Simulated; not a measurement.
A relaxed cell of ZnCd₂Te₃ is given with its symmetry left out. The cell was found from a proposed guess, not taken from experiment.

These are results of DFT PBE, scalar-relativistic, plane waves, PAW, not measurements. Cutoff 420 eV, Γ-centred mesh, Gaussian smearing, no spin polarisation.

```
Zn Cd Te
1.0
    -2.28268    2.28268    9.75549
     2.28268   -2.28268    9.75549
     2.28268    2.28268   -9.75549
Zn Cd Te
1 2 3
Direct
  0.00000 0.00000 0.00000
  0.33737 0.33737 0.00000
  0.66263 0.66263 0.00000
  0.57489 0.07489 0.50000
  0.92511 0.42511 0.50000
  0.25000 0.75000 0.50000
```

Formation energies are uncorrected and refer to the elements' standard structures at the same level.

Question: What space group does it have?

Answer: I-4m2 (No. 119), with Zn and Cd ordered on zinc blende sites. Conventional cell: a = 4.565 Å, c = 19.511 Å. Zn has 4 Te at 2.71 Å; Cd is surrounded by 4 Te at 2.85 Å; Te on a site of symmetry 2mm is surrounded by 2 Zn at 2.71 Å and 2 Cd at 2.85 Å; Te on a site of symmetry -4m2 has 4 Cd at 2.85 Å.

Question: What is its formation energy per atom?

Answer: −0.456 eV/atom. A negative formation energy is needed for stability but isn't enough: competing phases decide.

Question: Is it a metal?

Answer: No, the gap on the 8×8×8 mesh is 0.66 eV.

The last run used an 8×8×8 mesh for its 6-atom cell and Gaussian smearing of 0.02 eV. These runs have no spin–orbit coupling, which can matter for Te. Kohn–Sham gaps at this level usually fall short of measured ones. The missing spin–orbit coupling can work the other way here. The reference form of Te is held partly by dispersion forces, which this level lacks. A structure relaxed within its symmetry needn't be a true minimum.

Run times: of two of the runs behind this (PBE cell relaxation; inputs of 6 atoms), the shorter took 87 s of wall time and the longer 5 min, on one thread of Arm Neoverse V2. Launch command: `dft run input.yaml --threads 1 --pin off --max-ram 2560MiB --backend cpu --events-out ev --progress --plain --runs-dir out`. The hosts were shared, so the times are rough. The program was a development build.
